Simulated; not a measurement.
Theory: DFT PBE, scalar-relativistic, plane waves, PAW. Settings: cutoff 420 eV, Γ-centred meshes spaced at most about 0.3 Å⁻¹, and about 0.25 Å⁻¹ or finer for metals (2π included), Gaussian smearing. No spin polarisation in the final relaxations.

All energies are static (0 K, no zero-point motion). All come from trial cells, and lower structures may exist.

Question: Order these relaxed structures of Ga₂TeO₃ by energy, lowest first, with the energy over the lowest of them.
A.

```cif
data_structure
_symmetry_space_group_name_H-M 'Cmmm'
_symmetry_Int_Tables_number 65
_cell_length_a 3.0373
_cell_length_b 17.8114
_cell_length_c 7.4483
_cell_angle_alpha 90.000
_cell_angle_beta 90.000
_cell_angle_gamma 90.000
_cell_volume 402.94
loop_
_atom_site_label
_atom_site_type_symbol
_atom_site_symmetry_multiplicity
_atom_site_Wyckoff_symbol
_atom_site_fract_x
_atom_site_fract_y
_atom_site_fract_z
_atom_site_occupancy
Ga1 Ga 4 i 0.50000 0.90055 0.00000 1
Te1 Te 2 d 0.00000 0.00000 0.50000 1
O1 O 4 i 0.00000 0.84862 0.00000 1
O2 O 2 b 0.50000 0.00000 0.00000 1
```

B.

```cif
data_structure
_symmetry_space_group_name_H-M 'P-4m2'
_symmetry_Int_Tables_number 115
_cell_length_a 3.5954
_cell_length_b 3.5954
_cell_length_c 6.6791
_cell_angle_alpha 90.000
_cell_angle_beta 90.000
_cell_angle_gamma 90.000
_cell_volume 86.34
loop_
_atom_site_label
_atom_site_type_symbol
_atom_site_symmetry_multiplicity
_atom_site_Wyckoff_symbol
_atom_site_fract_x
_atom_site_fract_y
_atom_site_fract_z
_atom_site_occupancy
Ga1 Ga 2 g 0.00000 0.50000 0.13785 1
Te1 Te 1 d 0.00000 0.00000 0.50000 1
O1 O 1 b 0.50000 0.50000 0.00000 1
O2 O 1 a 0.00000 0.00000 0.00000 1
O3 O 1 c 0.50000 0.50000 0.50000 1
```

C.

```cif
data_structure
_symmetry_space_group_name_H-M 'P6/mmm'
_symmetry_Int_Tables_number 191
_cell_length_a 5.5917
_cell_length_b 5.5917
_cell_length_c 2.7962
_cell_angle_alpha 90.000
_cell_angle_beta 90.000
_cell_angle_gamma 120.000
_cell_volume 75.72
loop_
_atom_site_label
_atom_site_type_symbol
_atom_site_symmetry_multiplicity
_atom_site_Wyckoff_symbol
_atom_site_fract_x
_atom_site_fract_y
_atom_site_fract_z
_atom_site_occupancy
Ga1 Ga 2 c 0.33333 0.66667 0.00000 1
Te1 Te 1 a 0.00000 0.00000 0.00000 1
O1 O 3 g 0.50000 0.00000 0.50000 1
```

D.

```cif
data_structure
_symmetry_space_group_name_H-M 'R-3m:H'
_symmetry_Int_Tables_number 166
_cell_length_a 5.9801
_cell_length_b 5.9801
_cell_length_c 8.8344
_cell_angle_alpha 90.000
_cell_angle_beta 90.000
_cell_angle_gamma 120.000
_cell_volume 273.61
loop_
_atom_site_label
_atom_site_type_symbol
_atom_site_symmetry_multiplicity
_atom_site_Wyckoff_symbol
_atom_site_fract_x
_atom_site_fract_y
_atom_site_fract_z
_atom_site_occupancy
Ga1 Ga 6 c 0.33333 0.66667 0.32732 1
Te1 Te 3 a 0.00000 0.00000 0.00000 1
O1 O 9 d 0.83333 0.16667 0.16667 1
```

Answer: A (0 meV/atom), B (128 meV/atom), C (264 meV/atom), D (449 meV/atom). Forms: A Cmmm; B P-4m2; C P6/mmm; D R-3m. Counting O or Te atoms around Ga (for each partner element, those within 1.25 times its shortest distance or 1.15 times the sum of covalent radii, where it is the nearest in units of that sum or under 1.3): A has Ga 3; B has Ga 6; C has Ga 9; D has Ga 7. C holds Te–Te chains (shortest 2.80 Å) (bonds between like non-metal atoms; other contacts aren't counted).

Weakly bound directions are ill-defined at this level, which has no dispersion term (Cmmm), and this can change margins and order among such cells. Spin–orbit coupling, which can matter for Te, is left out. Cells relaxed within their symmetry can be saddle points. Some types were kept out of the candidates beforehand, so the set may lack a known form.

Cost: 4 of the runs behind this (PBE cell relaxation; inputs of 6 atoms) needed 75 s to 2.3 min of wall time each, on one thread of AMD EPYC 7R43 (Zen 3). Launch command: `dft run input.yaml --threads 1 --pin off --max-ram 2560MiB --backend cpu --events-out ev --progress --plain --runs-dir out`. The hosts were shared, and the program was a development build.
